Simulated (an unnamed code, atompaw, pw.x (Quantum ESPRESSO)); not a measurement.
Equation-of-state test of one PAW (atompaw) potential (Ru)

Ru (Z = 44), PAW, made with atompaw 4.2.0.5 (LDA (PW92), scalar-relativistic). Core [Ar] 3d10, reference 4s2 4p6 4d7 5s1 5p0. Waves: 4s (bound): rc 1.40 bohr; 5s (bound): rc 1.55 bohr; 4p (bound): rc 1.20 bohr; 5p (bound, empty): rc 2.45 bohr; 4d (bound): rc 2.45 bohr; 4d channel at 0.05 Ry: rc 2.45 bohr. Local part: bessel scheme, radius 1.85 bohr. Core correction: smooth core density matched at 2.40 bohr. Augmentation charge: sinc compensation charge, radius 1.85 bohr; PAW radius 2.45 bohr; waves and projectors: custom rrkj gramschmidtortho.

Crystal test: fcc Ru in pw.x 7.5, no spin, 15³ k-points, Fermi–Dirac smearing 0.01 Ry, cutoffs 120/900 Ry. The lattice is a test structure that the element need not adopt, and mesh and smearing are coarse.

pw.x input:

```
&control
  calculation='scf', prefix='x', pseudo_dir='./', outdir='./tmp', tstress=.true., disk_io='none'
/
&system
  ibrav=0, nat=1, ntyp=1, ecutwfc=120, ecutrho=900, nbnd=16,
  occupations='smearing', smearing='fd', degauss=0.01
/
&electrons
  conv_thr=1e-09, mixing_beta=0.4, electron_maxstep=70
/
ATOMIC_SPECIES
Ru 1.0 Ru.UPF
CELL_PARAMETERS angstrom
  0.00000000 1.87231319 1.87231319
  1.87231319 0.00000000 1.87231319
  1.87231319 1.87231319 0.00000000
ATOMIC_POSITIONS crystal
Ru 0.0000 0.0000 0.0000
K_POINTS automatic
15 15 15 0 0 0
```

```bash
pw.x < Ru.scf.in > Ru.scf.out
```

Task: How does the run end?

Result: It converges; the pressure is 4.45 GPa against 0.99 GPa from all-electron LAPW.  The log shows:

```
     Exchange-correlation= SLA PW NOGX NOGC
     number of k points=   120  Fermi-Dirac smearing, width (Ry)=  0.0100
     iteration #  1     ecut=   120.00 Ry     beta= 0.40
     total energy              =    -422.68291919 Ry
     estimated scf accuracy    <       0.18007418 Ry
     iteration #  2     ecut=   120.00 Ry     beta= 0.40
     total energy              =    -422.70865000 Ry
     estimated scf accuracy    <       0.00271675 Ry
     iteration #  3     ecut=   120.00 Ry     beta= 0.40
     total energy              =    -422.70982976 Ry
     estimated scf accuracy    <       0.00267983 Ry
     iteration #  4     ecut=   120.00 Ry     beta= 0.40
     total energy              =    -422.71159721 Ry
     estimated scf accuracy    <       0.00343494 Ry
     [... 3 iterations left out ...]
     iteration #  8     ecut=   120.00 Ry     beta= 0.40
     total energy              =    -422.71251051 Ry
     estimated scf accuracy    <       0.00000002 Ry
     iteration #  9     ecut=   120.00 Ry     beta= 0.40
     total energy              =    -422.71251052 Ry
     estimated scf accuracy    <       0.00000005 Ry
     iteration # 10     ecut=   120.00 Ry     beta= 0.40
     total energy              =    -422.71251052 Ry
     estimated scf accuracy    <          1.2E-09 Ry
     iteration # 11     ecut=   120.00 Ry     beta= 0.40
     the Fermi energy is    22.7910 ev
!    total energy              =    -422.71251052 Ry
     estimated scf accuracy    <          3.3E-11 Ry
     smearing contrib. (-TS)   =      -0.00431148 Ry
     The total energy is F=E-TS. E is the sum of the following terms:
     one-electron contribution =     -25.11310806 Ry
     hartree contribution      =      37.73967172 Ry
     xc contribution           =     -21.16891679 Ry
     ewald contribution        =    -165.86657661 Ry
     one-center paw contrib.   =    -248.29926930 Ry
     convergence has been achieved in  11 iterations
          total   stress  (Ry/bohr**3)                   (kbar)     P=       44.47
     Message from routine punch:
     Nothing written, as per user request (disk_io='none')
```

One of the runs behind this, made with atompaw, took 2.8 s (wall time) on one thread of AMD EPYC 9R45. Launch command: `atompaw < Ru.input > Ru.log`. The host was shared with other jobs, which can slow a run.
